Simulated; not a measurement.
# What moves the spin moment of the cell of Co?

```
CELL_PARAMETERS angstrom
2.49539 0.00000 0.00000
-1.24770 2.16107 0.00000
0.00000 0.00000 4.03175
ATOMIC_POSITIONS crystal
Co 0.33333 0.66667 0.25000
Co 0.66667 0.33333 0.75000
```

Atoms are numbered in the order listed.

The structure comes from a relaxation in the same program, started in the hcp type, and has space group P6_3/mmc. Whether it is a known phase or the ground state wasn't checked.

Level of theory: DFT, PBE, all-electron LAPW, scalar-relativistic.

The runs use a Γ-centred 17×17×9 k mesh, Fermi–Dirac smearing of 0.05 eV, basis error target 0.25 meV/atom, spin-polarised from start moments Co1 2, Co2 2 μB.

In this reference run the spin moment of the cell is 3.25 μB. Each change below is made alone, on the same k mesh, with fractional coordinates held unless an atom is moved; x, y and z are the Cartesian axes. Moments of metals move by some hundredths of a μB with the k mesh.

Problem. One change shifts the spin moment of the cell by -0.10 μB. Which?
A. functional r2scan
B. no relativity
C. volume scaled by 0.9405
D. volume scaled by 1.03

Solution. C. The others give: volume scaled by 1.03, +0.04 μB; no relativity, -0.03 μB; functional r2scan, +0.27 μB.

Run times: 5 timed runs behind this (inputs of 2 atoms) took 89 s to 2.6 min of wall time each (median 1.7 min), on one thread (processor not recorded). The program was a development build.
